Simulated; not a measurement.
MgBr₂ in the 3R-MoS2 structure, relaxed with r2SCAN+rVV10: space group R3m (No. 160), trigonal; a = 3.723 Å, c = 19.899 Å in the conventional setting, 26.54 Å³ an atom. Mg has 6 Br at 2.72 Å; Br has 3 Mg at 2.72 Å. One-shot G0W0@PBE on a 4×4×4 mesh (contour deformation, no spin-orbit coupling), from a PBE gap of 3.497 eV over the mesh points (the G0W0 gap is indirect on the mesh); the number N of bands summed and the screening cutoff rise together. The calculation is spin-unpolarised, and the structure need not be a phase that has been made.

```csv
N,cutoff (eV),1000/N,G0W0 gap (eV)
141,80,7.092,5.313
311,140,3.215,5.490
```

**Question.** Lay a straight line in 1000/N through these rows.

**Answer.** The slope is -0.0457 eV per unit of 1000/N and the intercept 5.637 eV.

**Question.** Predict the gap at N = 562 (210 eV).

**Answer.** 5.637 + (-0.0457) × 1.779 = 5.556 eV; the run gives 5.570 eV, +0.014 eV from the line.

**Question.** With that run's result added, what limit do the last two rows suggest?

**Answer.** Their slope is (5.570 − 5.490)/(1.779 − 3.215) = -0.0557, which meets 1/N = 0 at 5.67 eV, against 5.637 eV from the first line. The slope steepens, so 1/N isn't yet asymptotic and the true limit probably lies higher still; the k mesh isn't extrapolated.

Spin-orbit coupling is left out.

Time and hardware: 3 timed runs behind this (inputs of 3 atoms) needed 80 s to 26 min of wall time each, on 2 threads of Arm Neoverse V1. Launch command: `dft run input.yaml --threads 2 --pin off --max-ram 3686MiB --backend cpu --events-out ev --progress --plain --runs-dir out`. The hosts were shared with other jobs. The program was a development build.
